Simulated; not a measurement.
Crystal: CuO.

```
Cu O
1.0
     3.17953    0.00000    0.00000
    -1.58977    2.75356    0.00000
     0.00000    0.00000    4.43149
Cu O
2 2
Direct
  0.00000 0.00000 0.00000
  0.00000 0.00000 0.50000
  0.33333 0.66667 0.25000
  0.66667 0.33333 0.75000
```

Measurements of this composition are mostly on another form, of space group No. 15.

Base run:

- Program: an electronic-structure code
- Functional: LDA
- Potentials or basis: built-in PAW
- Cutoff: 420 eV
- Density cutoff: 1680 eV
- k mesh: 10 × 10 × 6
- Occupations: fermi-dirac, width 0.05 eV
- Spin: no spin polarisation
- Hubbard terms: Cu d U = 3 eV

Its results: band gap on the k mesh none (metal or under the smearing width); pressure -8.5 GPa.

After a change of settings the same cell gave: band gap on the k mesh none (metal or under the smearing width); pressure -9.9 GPa. Which change was it?
A. functional from LDA to PBEsol; hubbard terms from Cu d U = 3 eV to none; hubbard projectors from ortho-atomic (the default) to none
B. hubbard terms from Cu d U = 3 eV to none; hubbard projectors from ortho-atomic (the default) to none
C. functional from LDA to PBEsol; hubbard terms from Cu d U = 3 eV to Cu d U = 5.3 eV
D. hubbard terms from Cu d U = 3 eV to Cu d U = 4 eV

B.

Caveats: the run has no spin polarisation; the PAW data sets come from PBE, with cores solved anew for the run's functional, which leaves a small shift of forces and pressure; U without spin polarisation on a metal has little footing (some runs); semilocal functionals often make such compounds metallic where correlation or magnetic order opens a gap, which also shifts bond lengths (some runs).

Not every run made on this cell is shown here.

Run times: 12 timed runs behind this (inputs of 4 atoms) took 1.4 to 18 s of wall time each (median 6.9 s), on 2 threads of various Arm Neoverse and Intel Xeon processors. Of these: PBE single point, 1.4 s; PBEsol band structure, 6.5 s; PBEsol+U band structure, 9.8 s. Launch command of the longest: `dft run input.yaml --threads 2 --pin off --max-ram 5632MiB --backend cpu --events-out ev --progress --plain --runs-dir out`. This isn't a like-for-like benchmark. The hosts were shared, so the times are rough. The program was a development build.
